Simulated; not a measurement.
Theory: DFT PBE, scalar-relativistic, plane waves, PAW. Cutoff 420 eV, Γ-centred meshes of about 0.25 Å⁻¹ or finer for metals and 0.3 Å⁻¹ for insulators (2π included), Gaussian smearing. Collinear spin where magnetic atoms keep a moment.

Relaxed structures of VIn2S3, with energies over the first row. Coordination counts S atoms around In and V (those within 1.25 times the shortest such distance or 1.15 times the sum of covalent radii; a plus sign parts nearer from farther groups; the shortest distance is added where it is long for a bond; a slash parts the counts of unlike sites).

```json
{"#": "1", "form": "C2/m", "sites": "V 4g; In 2a, 2d, 4h; S 4i, 8j", "V (Å³/atom)": "21.5", "coordination": "V 6, In 6/6 from 3.0 Å", "ΔE (meV/atom)": "0", "moments": "ferromagnetic moments up to 1.8 μB"}
{"#": "2", "form": "C2/c", "sites": "V 4e; In 4e, 4e; S 4c, 8f", "V (Å³/atom)": "21.1", "coordination": "V 4+2, In 4+2", "ΔE (meV/atom)": "77", "moments": "ferromagnetic moments up to 2.1 μB"}
{"#": "3", "form": "P3m1", "sites": "V 1a; In 1b, 1b; S 1c, 1c, 1b", "V (Å³/atom)": "24.7", "coordination": "V 3+3, In 3", "ΔE (meV/atom)": "117", "moments": "ferromagnetic moments up to 2.1 μB"}
```

A further structure, relaxed alike (ferromagnetic moments up to 1.6 μB):

```xyz
6
Lattice="3.6436 0.0000 0.0000 -1.8218 3.1554 0.0000 0.0000 0.0000 11.0438" Properties=species:S:1:pos:R:3 pbc="T T T"
V     0.0000    0.0000    0.0000
In    0.0000    2.1036    7.3502
In    1.8218    1.0518    3.6936
S     0.0000    2.1036    1.2957
S     1.8218    1.0518    9.7481
S     0.0000    0.0000    5.5219
```

Problem. Place it among the others.

Solution. It falls between rows 1 and 2, 53 meV/atom above row 1, with space group P-3m1 (No. 164) and 21.2 Å³/atom. Counting S atoms around In and V, this cell has V 6, In 3+3 and row 1 has V 6, In 6/6 from 3.0 Å. Around V lie 6 S at 2.47 Å; around In lie 3 S at 2.79 Å, 3 S at 3.19 Å and 6 In at 3.64 Å; S on a site of symmetry 3m is surrounded by 3 V at 2.47 Å and 3 In at 3.19 Å; S on a site of symmetry -3m has 6 In at 2.79 Å.

For metals, differences of a few meV/atom aren't resolved. Weakly bound directions are ill-defined at this level, which has no dispersion term (P3m1), and this can change margins and order among such cells. No Hubbard U is applied to the 3d shell of V. Another magnetic order may lie lower. Cells relaxed within their symmetry can be saddle points.

Time and hardware: 4 of the runs behind this (PBE cell relaxation; inputs of 6 to 12 atoms) took 4.4 to 24 min of wall time each, on one thread of Intel Xeon Platinum 8488C (Sapphire Rapids). Launch command: `dft run input.yaml --threads 1 --pin off --max-ram 2560MiB --backend cpu --events-out ev --progress --plain --runs-dir out`. The hosts were shared with other jobs. The program was a development build.
